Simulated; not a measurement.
Computed with DFT PBE, scalar-relativistic, plane waves, PAW. Settings: cutoff 420 eV, Γ-centred meshes spaced at most about 0.3 Å⁻¹ (2π included), Gaussian smearing. No spin polarisation.

Each guess is relaxed in cell and atoms at zero pressure, on a coarse mesh first where it starts far from rest and then on a converged one. The steps can't lower the symmetry of the start, but it can rise. Energies are static (0 K, no zero-point motion).

Two unrelaxed guesses for AlB2N3:

Guess 1.

```
CELL_PARAMETERS angstrom
4.53212 0.00000 0.00000
-2.26606 3.92494 0.00000
0.00000 0.00000 6.96083
ATOMIC_POSITIONS crystal
Al 0.33333 0.66667 0.00000
Al 0.66667 0.33333 0.00000
B 0.00000 0.00000 0.00000
B 0.66667 0.66667 0.50000
B 0.33333 0.00000 0.50000
B 0.00000 0.33333 0.50000
N 0.33333 0.66667 0.50000
N 0.00000 0.00000 0.50000
N 0.66667 0.33333 0.50000
N 0.66667 0.66667 0.00000
N 0.33333 0.00000 0.00000
N 0.00000 0.33333 0.00000
```

Guess 2.

```
CELL_PARAMETERS angstrom
0.00000 3.86298 2.22844
3.59593 0.00000 2.22844
3.59593 3.86298 0.00000
ATOMIC_POSITIONS crystal
Al 0.33338 0.33338 0.66662
B 0.00005 0.66672 0.33328
B 0.66672 0.00005 0.99995
N 0.99998 0.99998 0.00002
N 0.66665 0.33332 0.66668
N 0.33332 0.66665 0.33335
```

Task: Where do they end, and which end is lower?

Result: Guess 2 ends lower, by 263 meV/atom. Guess 1: P-62m at 10.3 Å³/atom → P-62m at 11.4 Å³/atom; Guess 2: Fmm2 at 10.3 Å³/atom → Fmm2 at 11.6 Å³/atom. Counting N atoms around Al and B (those within 1.25 times the shortest such distance or 1.15 times the sum of covalent radii), the end of guess 1 and the end of guess 2 both have Al 3, B 3. End of guess 1. Conventional cell: a = 4.755 Å, c = 7.012 Å. Around Al lie 3 N at 1.69 Å; around B on a site of symmetry -62m lie 3 N at 1.39 Å; around N on a site of symmetry -6 lie 3 B at 1.59 Å; 3 more sites not described. End of guess 2. Conventional cell: a = 7.260 Å, b = 8.149 Å, c = 4.700 Å. Al is surrounded by 3 N at 1.79–1.80 Å; B is surrounded by 3 N at 1.46–1.47 Å; around N on a site of symmetry mm2 lie 2 B at 1.47 Å and 1 Al at 1.80 Å; 1 more site not described.

Ends held by symmetry can be saddle points. Neither end is the lowest form computed: that has space group Cm (No. 8) and lies 82 meV/atom below the better end. Weakly bound directions are ill-defined at this level, which has no dispersion term (Fmm2, P-62m), and this can change margins and order among such cells. Some structure types and database cells were kept out of the candidates from the start, so a known form may be missing.
